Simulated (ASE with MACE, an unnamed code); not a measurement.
# Which site? W in place of Co in (10-12) twin boundary in hcp Co (54 atoms)

Aim: make W in place of Co at several sites of (10-12) twin boundary in hcp Co (54 atoms), relax each, and compare their energies.

Main program and level: unnamed code; Kohn-Sham DFT, PBE, PAW (set soft_2), plane waves.

## 1. Starting point

The cell holds 54 atoms: 54 Co. Its edges and angles: a = 6.406 Å, b = 4.980 Å, c = 20.189 Å, α = 90.0°, β = 90.0°, γ = 112.9°. It derives from Co. Two grains of Co, one the mirror image of the other in the boundary plane, two boundaries a cell; of 6 trial joints (lateral shifts, openings, close atoms taken out) the lowest after a short relaxation with the MACE-MP-0b2 potential was kept (shift [0, 0] of the surface cell, opening 0.00 Å, one of each pair under 1.74 Å removed), then its atoms and the cell's length along the normal were relaxed with that potential. Lattice constants are starting values near those of PBE. Regions: lower grain, 30 atoms (30 Co); upper grain, 24 atoms (24 Co).

What the set-up can't give: The cell is under 6 Å thick along two periodic directions, so every atom has periodic images of itself close by, which move with it and show among its neighbours and in g(r).

## 2. Single point at the start

A single point comes first, to see the forces before anything moves.

input.yaml

```yaml
crystal:
  lattice:
    - [6.40635, 0.0, 0.0]
    - [-1.93561, 4.58844, 0.0]
    - [0.0, 0.0, 20.18893]
  atoms:
    - { symbol: Co, position: [0.85729, 0.17864, 0.99902], spin: 1.7 }
    - { symbol: Co, position: [0.53839, 0.26919, 0.05504], spin: 1.7 }
    - { symbol: Co, position: [0.13179, 0.0659, 0.06631], spin: 1.7 }
    - { symbol: Co, position: [0.81295, 0.15648, 0.12124], spin: 1.7 }
    - { symbol: Co, position: [0.38628, 0.44314, 0.14675], spin: 1.7 }
    - { symbol: Co, position: [0.07066, 0.03533, 0.19371], spin: 1.7 }
    - { symbol: Co, position: [0.65656, 0.32828, 0.21835], spin: 1.7 }
    - { symbol: Co, position: [0.33679, 0.4184, 0.26796], spin: 1.7 }
    - { symbol: Co, position: [0.92195, 0.21098, 0.28997], spin: 1.7 }
    - { symbol: Co, position: [0.60363, 0.30182, 0.34247], spin: 1.7 }
    - { symbol: Co, position: [0.1902, 0.0951, 0.36338], spin: 1.7 }
    - { symbol: Co, position: [0.88088, 0.19044, 0.41146], spin: 1.7 }
    - { symbol: Co, position: [0.42863, 0.46432, 0.43815], spin: 1.7 }
    - { symbol: Co, position: [0.12691, 0.06345, 0.50018], spin: 1.7 }
    - { symbol: Co, position: [0.71398, 0.35699, 0.49876], spin: 1.7 }
    - { symbol: Co, position: [0.53774, 0.26887, 0.94293], spin: 1.7 }
    - { symbol: Co, position: [0.1319, 0.06595, 0.9316], spin: 1.7 }
    - { symbol: Co, position: [0.81297, 0.15649, 0.87697], spin: 1.7 }
    - { symbol: Co, position: [0.38737, 0.44368, 0.85098], spin: 1.7 }
    - { symbol: Co, position: [0.07146, 0.03573, 0.80461], spin: 1.7 }
    - { symbol: Co, position: [0.65742, 0.32871, 0.77975], spin: 1.7 }
    - { symbol: Co, position: [0.33562, 0.41781, 0.7299], spin: 1.7 }
    - { symbol: Co, position: [0.92229, 0.21115, 0.70832], spin: 1.7 }
    - { symbol: Co, position: [0.60155, 0.30078, 0.65653], spin: 1.7 }
    - { symbol: Co, position: [0.18834, 0.09417, 0.63394], spin: 1.7 }
    - { symbol: Co, position: [0.87579, 0.18789, 0.58721], spin: 1.7 }
    - { symbol: Co, position: [0.43252, 0.46626, 0.56074], spin: 1.7 }
    - { symbol: Co, position: [0.85729, 0.67864, 0.99902], spin: 1.7 }
    - { symbol: Co, position: [0.53839, 0.76919, 0.05504], spin: 1.7 }
    - { symbol: Co, position: [0.13179, 0.5659, 0.06631], spin: 1.7 }
    - { symbol: Co, position: [0.81295, 0.65648, 0.12124], spin: 1.7 }
    - { symbol: Co, position: [0.38628, 0.94314, 0.14675], spin: 1.7 }
    - { symbol: Co, position: [0.07066, 0.53533, 0.19371], spin: 1.7 }
    - { symbol: Co, position: [0.65656, 0.82828, 0.21835], spin: 1.7 }
    - { symbol: Co, position: [0.33679, 0.9184, 0.26796], spin: 1.7 }
    - { symbol: Co, position: [0.92195, 0.71098, 0.28997], spin: 1.7 }
    - { symbol: Co, position: [0.60363, 0.80182, 0.34247], spin: 1.7 }
    - { symbol: Co, position: [0.1902, 0.5951, 0.36338], spin: 1.7 }
    - { symbol: Co, position: [0.88088, 0.69044, 0.41146], spin: 1.7 }
    - { symbol: Co, position: [0.42863, 0.96432, 0.43815], spin: 1.7 }
    - { symbol: Co, position: [0.12691, 0.56345, 0.50018], spin: 1.7 }
    - { symbol: Co, position: [0.71398, 0.85699, 0.49876], spin: 1.7 }
    - { symbol: Co, position: [0.53774, 0.76887, 0.94293], spin: 1.7 }
    - { symbol: Co, position: [0.1319, 0.56595, 0.9316], spin: 1.7 }
    - { symbol: Co, position: [0.81297, 0.65649, 0.87697], spin: 1.7 }
    - { symbol: Co, position: [0.38737, 0.94368, 0.85098], spin: 1.7 }
    - { symbol: Co, position: [0.07146, 0.53573, 0.80461], spin: 1.7 }
    - { symbol: Co, position: [0.65742, 0.82871, 0.77975], spin: 1.7 }
    - { symbol: Co, position: [0.33562, 0.91781, 0.7299], spin: 1.7 }
    - { symbol: Co, position: [0.92229, 0.71115, 0.70832], spin: 1.7 }
    - { symbol: Co, position: [0.60155, 0.80078, 0.65653], spin: 1.7 }
    - { symbol: Co, position: [0.18834, 0.59417, 0.63394], spin: 1.7 }
    - { symbol: Co, position: [0.87579, 0.68789, 0.58721], spin: 1.7 }
    - { symbol: Co, position: [0.43252, 0.96626, 0.56074], spin: 1.7 }
magnetization:
  spin_polarized: true
kpoints:
  mp_grid: { grid: [3, 3, 1] }
hamiltonian:
  xc: pbe
scf:
  occupations: { method: fermi_dirac, width: 0.1 }
  lower_state_search: "off"
output:
  forces: true
```

Launch:

```bash
> dft run input.yaml --threads 6 --pin off --max-ram 102400MiB --backend cuda --events-out ev --progress --plain --runs-dir out
```

Numbers of over 12 decimals in the logs are rounded to 6 here.

The log of the run:

```text
Warning: the atoms were moved onto the symmetric positions of the space group found under crystal.symmetry.tolerance 1.0e-5 (fractional; no operation is sought that the atoms, as they stand in a round, miss by more than twice it, and no atom is moved by as much as it), and the run uses the moved positions. [...]
[...]
Pseudopotentials: kind: paw
Pseudopotential: Co, paw, valence charge 17, recommended cutoff 420 eV (normal), Co.paw
[... 5 lines on functional and potentials left out ...]
concurrent solve slots: 4 of 6 are kept, ahead of what memory takes: no pass of the eigensolver takes more rounds on 4
device memory: the entry about to start is reckoned to put 14.7 GiB on a device that reports 78.6 GiB free
GPU FFT provider: cuFFT
GPU libraries: cuBLAS 13.8.2, cuFFT 12.4.0, cuSOLVER 12.3.4
Crystal: 54 atoms, lattice volume = 593.457 Å³
Basis set: ecut = 420 eV, 11653 PW (Γ), exchange–correlation on 90×72×270 points (8 copies of the dense FFT grid, shifted against one another)
Bands: 606, of which v1, the nominal top of the filled ones, is band 459 counted from 1 (458 counted from 0)
Symmetry: 4 space group operations
Space group: Pm (ITA 6), of the structure as read, at distance tolerance 8.4e-5 Å
Magnetic group: BNS 6.18 (UNI 25), of the structure as read, at distance tolerance 8.4e-5 Å
k-points: 4 of 9 (time reversal used)
[... 3 lines on functional and potentials left out ...]
Initial density: superposition of atomic densities (chi_scale 0.1, normalization cell)
Starting moments: Σ|m| = 91.8 μB on 54 of 54 sites
Initial wavefunctions: pseudopotential atomic-orbital guess
GPU buffer pool allocated for 218700 grid points (all kernels)
GPU transforms: local potential and band sums: pruned to the plane-wave sphere, on 45×36×135
[...]
SCF iter   1: F=—  HF=-276807.730427 eV  |F-HF|=—  |Δ(HF+E_count)|=         —  Δρ=6.22e-2 (↑1.80e-2 ↓6.22e-2)  dr2=2.93e1  dr2_m=7.42e0  M=85.888 μB ∫|m|=87.637 μB  β_m=0.30  ethr=3.10e-3  ⟨swp⟩=4.0  Hψ=14306  notcnv=0  defer=284
preconditioner: auto → Kerker (q_TF=auto, 2.934 Å⁻¹)  [metal: Δε(μ)=0.011 eV  Ē_g=8.210 eV  σ=0.100 eV  W_gap=0.03  n_scr=244 (ndim 8)  ℏωp=33.6 eV  f_vac=0.000  D(μ)=53.29/eV (n_scr^D=640)]
spin=Collinear: Kerker preconditioning applied to the charge; magnetization (m = ρ↑ − ρ↓) channel mixes plain (no charge-response kernel on spin).
SCF iter   2: F=—  HF=-276809.179305 eV  |F-HF|=—  |Δ(HF+E_count)|=    1.45e0  Δρ=5.88e-2 (↑2.76e-2 ↓5.88e-2)  dr2=2.24e1  dr2_m=5.05e0  M=85.706 μB ∫|m|=88.664 μB  β_m=0.30  ethr=3.10e-3  ⟨swp⟩=2.0  Hψ=5890  notcnv=0  defer=624
SCF iter   3: F=—  HF=-276809.741034 eV  |F-HF|=—  |Δ(HF+E_count)|=   5.62e-1  Δρ=5.17e-2 (↑1.94e-2 ↓5.17e-2)  dr2=2.66e1  dr2_m=4.84e0  M=86.541 μB ∫|m|=90.488 μB  β_m=0.30  ethr=2.44e-3  ⟨swp⟩=2.0  Hψ=5470  notcnv=0  defer=624
[...]
SCF iter  15: F=—  HF=-276810.385036 eV  |F-HF|=—  |Δ(HF+E_count)|=   9.63e-3  Δρ=6.49e-4 (↑6.46e-4 ↓6.49e-4)  dr2=5.51e-4  dr2_m=2.15e-3  M=87.718 μB ∫|m|=96.053 μB  β_m=0.30  ethr=1.73e-7  ⟨swp⟩=2.0  Hψ=6813  notcnv=0  defer=623
Mixer restart at iter 15: flushing history
spin-set hold released at iteration 15 (site moments' squared step at or under half its running peak, from the soft ceiling on): the magnetisation degrees of freedom join the quasi-Newton model from the next iteration; the mixer history was flushed
SCF iter  16: F=—  HF=-276810.377413 eV  |F-HF|=—  |Δ(HF+E_count)|=   7.62e-3  Δρ=7.07e-4 (↑5.98e-4 ↓7.07e-4)  dr2=1.28e-3  dr2_m=2.03e-3  M=87.746 μB ∫|m|=96.106 μB  β_m=0.65  ethr=6.00e-8  ⟨swp⟩=2.1  Hψ=7834  notcnv=0  defer=623
SCF iter  17: F=—  HF=-276810.381539 eV  |F-HF|=—  |Δ(HF+E_count)|=   4.13e-3  Δρ=2.03e-3 (↑6.76e-4 ↓2.03e-3)  dr2=3.53e-2  dr2_m=4.15e-3  M=87.798 μB ∫|m|=96.206 μB  β_m=0.38  ethr=6.00e-8  ⟨swp⟩=2.0  Hψ=8108  notcnv=0  defer=623  recentre
[...]
SCF iter  28: F=—  HF=-276810.395701 eV  |F-HF|=—  |Δ(HF+E_count)|=   4.71e-9  Δρ=5.47e-6 (↑1.94e-6 ↓5.47e-6)  dr2=3.13e-7  dr2_m=2.50e-8  M=87.854 μB ∫|m|=96.332 μB  β_m=0.25  ethr=5.73e-11  ⟨swp⟩=1.0  Hψ=4225  notcnv=0  defer=623
SCF iter  29: F=-276810.395701 eV  HF=-276810.395701 eV  |F-HF|=2.06e-8  |Δ(HF+E_count)|=   7.51e-9  Δρ=1.55e-6 (↑1.08e-6 ↓1.55e-6)  dr2=2.86e-8  dr2_m=5.41e-9  M=87.854 μB ∫|m|=96.332 μB  ethr=1.09e-11  ⟨swp⟩=2.0  Hψ=11752  notcnv=0
SCF 1 converged in 29 iterations: F = -276810.395701 eV  dr2 = 2.86e-8
[...]
SCF converged after 29 iterations
Magnetization: 87.8539 μB (502.9270 up, 415.0730 down)
Absolute magnetization: 96.3624 μB (∫|ρ↑−ρ↓|, with the PAW one-centre terms)
Spin contamination: 1.4680 ħ² per cell (⟨S²⟩ above its minimum at these occupations)
Per-site moments (μB) at R_I (Å): [(1.655200, 1.012171), (1.712397, 0.933646), (1.780896, 0.994445), (1.694912, 1.007270), (1.652966, 0.992087), [...]
Free energy (F): -276810.395701 eV
Harris-Foulkes:  -276810.395701 eV  (|F-HF|=2.06e-8)
Internal energy: -276808.794681 eV  (E = F + TS)
E sigma→0 (E₀):  -276809.595191 eV
Entropy (-TS):   -1.601020 eV (-29.649 meV/atom)
Fermi energy:    18.453347 eV
--- Per-component energies (eV) ---
[...]
Σ components = -276810.395701   (vs F -276810.395701, Δ=0.00e0)
--- Forces (eV/Å), atoms counted from 1 ---
  atom   1  Co     0.04096328     0.01728014    -0.00197574
  atom   2  Co    -0.00740446    -0.00312353    -0.05171757
  atom   3  Co    -0.03662713    -0.01545096     0.03771924
  atom   4  Co    -0.00776704    -0.00327648     0.00678563
[...]
atom  54  Co     0.07758705     0.03272968     0.01255977
  max |Σ_I F_I| component: 1.12e-5 eV/Å
```

Elapsed: 16 s, on 1 × NVIDIA H100 80GB HBM3 with 6 threads of AMD EPYC 7R13 (Zen 3), shared host; peak memory 1.3 GiB; 14 s of CPU time.

Reading the cycles: dr2 is the Hartree energy of the density residual (eV), the measure of convergence; HF is the Harris–Foulkes estimate of the energy, which meets the free energy F at convergence.

That memory is the host's; the program planned 14.7 GiB on the GPU.

The program notes that positions were snapped to a detected symmetry.

The r.m.s. force at the start is 0.037 eV/Å.

## 3. Relaxation

With the cell held, the atoms are moved downhill towards a nearby minimum.

input.yaml

```yaml
crystal:
  lattice:
    - [6.40635, 0.0, 0.0]
    - [-1.93561, 4.58844, 0.0]
    - [0.0, 0.0, 20.18893]
  atoms:
    [... the 54 atom lines of step 2 ...]
magnetization:
  spin_polarized: true
kpoints:
  mp_grid: { grid: [3, 3, 1] }
hamiltonian:
  xc: pbe
scf:
  occupations: { method: fermi_dirac, width: 0.1 }
  lower_state_search: "off"
output:
  forces: true
relax:
  f_tol: 0.05
  max_steps: 150
```

The log of the run:

```text
[...]
GPU FFT provider: cuFFT
GPU libraries: cuBLAS 13.8.2, cuFFT 12.4.0, cuSOLVER 12.3.4
Crystal: 54 atoms, lattice volume = 593.457 Å³
Basis set: ecut = 420 eV, 11653 PW (Γ), exchange–correlation on 90×72×270 points (8 copies of the dense FFT grid, shifted against one another)
Bands: 606, of which v1, the nominal top of the filled ones, is band 459 counted from 1 (458 counted from 0)
Symmetry: 4 space group operations
[...]
k-points: 4 of 9 (time reversal used)
[...]
Starting moments: Σ|m| = 91.8 μB on 54 of 54 sites
[...]
GPU buffer pool allocated for 218700 grid points (all kernels)
[...]
SCF iter   1: F=—  HF=-276807.730417 eV  |F-HF|=—  |Δ(HF+E_count)|=         —  Δρ=6.22e-2 (↑1.80e-2 ↓6.22e-2)  dr2=2.93e1  dr2_m=7.42e0  M=85.888 μB ∫|m|=87.637 μB  β_m=0.30  ethr=3.10e-3  ⟨swp⟩=4.0  Hψ=14306  notcnv=0  defer=284
[...]
SCF iter   3: F=—  HF=-276809.741050 eV  |F-HF|=—  |Δ(HF+E_count)|=   5.62e-1  Δρ=5.17e-2 (↑1.94e-2 ↓5.17e-2)  dr2=2.66e1  dr2_m=4.84e0  M=86.541 μB ∫|m|=90.488 μB  β_m=0.30  ethr=2.44e-3  ⟨swp⟩=2.0  Hψ=5470  notcnv=0  defer=624
[...]
SCF iter  15: F=—  HF=-276810.389059 eV  |F-HF|=—  |Δ(HF+E_count)|=   5.56e-3  Δρ=6.49e-4 (↑6.45e-4 ↓6.49e-4)  dr2=5.53e-4  dr2_m=2.15e-3  M=87.718 μB ∫|m|=96.053 μB  β_m=0.30  ethr=1.73e-7  ⟨swp⟩=2.0  Hψ=6851  notcnv=0  defer=623
[...]
SCF iter  21: F=-276810.395676 eV  HF=-276810.395701 eV  |F-HF|=2.52e-5  |Δ(HF+E_count)|=   9.37e-6  Δρ=6.70e-5 (↑1.96e-5 ↓6.70e-5)  dr2=3.24e-5  dr2_m=5.08e-6  M=87.854 μB ∫|m|=96.330 μB  ethr=6.81e-9  ⟨swp⟩=2.0  Hψ=12014  notcnv=0
SCF 1 converged in 21 iterations: F = -276810.395676 eV  dr2 = 3.24e-5
[...]
relax step   1: F+E_penalty+E_count = -276810.39567607 eV  Δ(F+E_penalty+E_count) = +0.000e0 eV  max|allowed force component| = 1.293e-1 eV/Å  Δτ_max = 0.0000 Å  (21 SCF iters, dr2 threshold 6.25e-5 eV, accepted)
[...]
relax step   2: F+E_penalty+E_count = -276810.40277572 eV  Δ(F+E_penalty+E_count) = -7.100e-3 eV  max|allowed force component| = 9.404e-2 eV/Å  Δτ_max = 0.0087 Å  (16 SCF iters, accepted)
[...]
relax step   3: F+E_penalty+E_count = -276810.41152640 eV  Δ(F+E_penalty+E_count) = -8.751e-3 eV  max|allowed force component| = 1.296e-2 eV/Å  Δτ_max = 0.0269 Å  (19 SCF iters, accepted)
SCF converged after 19 iterations
Magnetization: 87.8347 μB (502.9173 up, 415.0827 down)
Absolute magnetization: 96.3650 μB (∫|ρ↑−ρ↓|, with the PAW one-centre terms)
[...]
Per-site moments (μB) at R_I (Å): [(1.659560, 1.011420), (1.716713, 0.930476), (1.780739, 0.994910), (1.690200, 1.007854), (1.651607, 0.994562), [...]
Free energy (F): -276810.411526 eV
[...]
Internal energy: -276808.816307 eV  (E = F + TS)
E sigma→0 (E₀):  -276809.613917 eV
Entropy (-TS):   -1.595219 eV (-29.541 meV/atom)
Fermi energy:    18.452093 eV
[...]
Σ components = -276810.411526   (vs F -276810.411526, Δ=0.00e0)
--- Forces (eV/Å), atoms counted from 1 ---
  atom   1  Co    -0.01295745    -0.00546603    -0.00014652
  atom   2  Co     0.00528443     0.00222921    -0.00102087
  atom   3  Co    -0.00555911    -0.00234508    -0.00566970
  atom   4  Co     0.00134678     0.00056813    -0.00383701
[...]
atom  54  Co    -0.00265342    -0.00111933     0.00481132
  max |Σ_I F_I| component: 1.59e-5 eV/Å
--- Relaxed structure (3 steps of the walk, 3 accepted, 0 SCFs on fresh bases) ---
  F+E_penalty+E_count = -276810.41152640 eV   max|allowed force component| = 1.296e-2 eV/Å
  atoms:
    - { symbol: Co, position: [0.858287, 0.179144, 0.999112] }
    - { symbol: Co, position: [0.536908, 0.268454, 0.055025] }
    - { symbol: Co, position: [0.130381, 0.065190, 0.067082] }
    - { symbol: Co, position: [0.811674, 0.155837, 0.121281] }
[...]
- { symbol: Co, position: [0.434560, 0.967280, 0.560807] }
```

Run time: 23 s. Hardware: 1 × NVIDIA H100 80GB HBM3 with 6 threads; peak memory 1.3 GiB.

That memory is the host's; the program planned 14.7 GiB on the GPU.

The relaxation converged after 3 steps, 0.0159 eV below its start, with a largest force component of 0.013 eV/Å.

[end of part 1 of 4]

[Logs are printed without paths, hosts, clocks, repeated set-up lines and the standing remarks that a program may print on its own settings, such as how far it seeks lower states.]

[Hosts, paths, dates, database ids (printed as entryN), source tags and the programs' standing remarks are cut or masked in the printed files.]
